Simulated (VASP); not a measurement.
Crystal: ZrBr3.

```
Zr Br
1.0
     6.67776    0.00000    0.00000
    -3.33888    5.78311    0.00000
     0.00000    0.00000    6.11591
Zr Br
2 6
Direct
  0.00000 0.00000 0.00000
  0.00000 0.00000 0.50000
  0.32500 0.00000 0.25000
  0.32500 0.32500 0.75000
  0.00000 0.32500 0.25000
  0.67500 0.00000 0.75000
  0.67500 0.67500 0.25000
  0.00000 0.67500 0.75000
```

The cell was built by a generator and needn't be a form met in nature.

| Property | Result |
| --- | --- |
| Program | VASP 6.6.1 |
| Task | relaxation of cell and atoms |
| Functional | PBE |
| Potentials or basis | VASP PAW PBE potentials, release 64 (Zr_sv, Br) |
| Cutoff | 520 eV |
| k mesh | 3 × 3 × 3 |
| Occupations | gaussian, width 0.15 eV |
| Spin | no spin polarisation |

At the start: pressure 4.1 GPa; volume 29.52 Å³/atom.

Problem. How do energy, volume and symmetry change on relaxing?

Solution. Over 6 steps the energy falls by 39.7 meV/atom and the volume is 34.09 Å³/atom (+15.5 %); space group P6_3/mcm (No. 193, to 0.05 Å).

The path:
| step | energy change (eV) | largest force (eV/Å) | pressure (GPa) | volume (Å³) |
| --- | --- | --- | --- | --- |
| 1 | 0.0000 | 0.4871 | 4.09 | 236.19 |
| 2 | -0.0745 | 0.7468 | -2.30 | 262.89 |
| 3 | -0.1902 | 0.2559 | 0.20 | 250.59 |
| 4 | -0.2093 | 0.2331 | 0.18 | 252.75 |
| 5 | -0.2572 | 0.1652 | 0.10 | 259.30 |
| 6 | -0.3172 | 0.0300 | 0.13 | 272.69 |

Final structure:
```cif
data_structure
_symmetry_space_group_name_H-M 'P 1'
_symmetry_Int_Tables_number 1
_cell_length_a 7.0761
_cell_length_b 7.0761
_cell_length_c 6.2885
_cell_angle_alpha 90.000
_cell_angle_beta 90.000
_cell_angle_gamma 120.000
_cell_volume 272.69
loop_
_atom_site_label
_atom_site_type_symbol
_atom_site_fract_x
_atom_site_fract_y
_atom_site_fract_z
_atom_site_occupancy
Zr1 Zr 0.00000 0.00000 0.00000 1
Zr2 Zr 0.00000 0.00000 0.50000 1
Br1 Br 0.31171 0.00000 0.25000 1
Br2 Br 0.31171 0.31171 0.75000 1
Br3 Br 0.00000 0.31171 0.25000 1
Br4 Br 0.68829 0.00000 0.75000 1
Br5 Br 0.68829 0.68829 0.25000 1
Br6 Br 0.00000 0.68829 0.75000 1
```

Caveat: the volume moved by over 15 % at a fixed basis, so the end points are rough.

Cost: the PBE cell relaxation behind this (8 atoms in its input) needed 3.5 min (wall time) on one MPI rank of Intel Xeon Platinum 8259CL (Skylake/Cascade Lake). The command was `mpirun -np 1 vasp_std > vasp.out`. The host was shared with other jobs, which can slow a run.
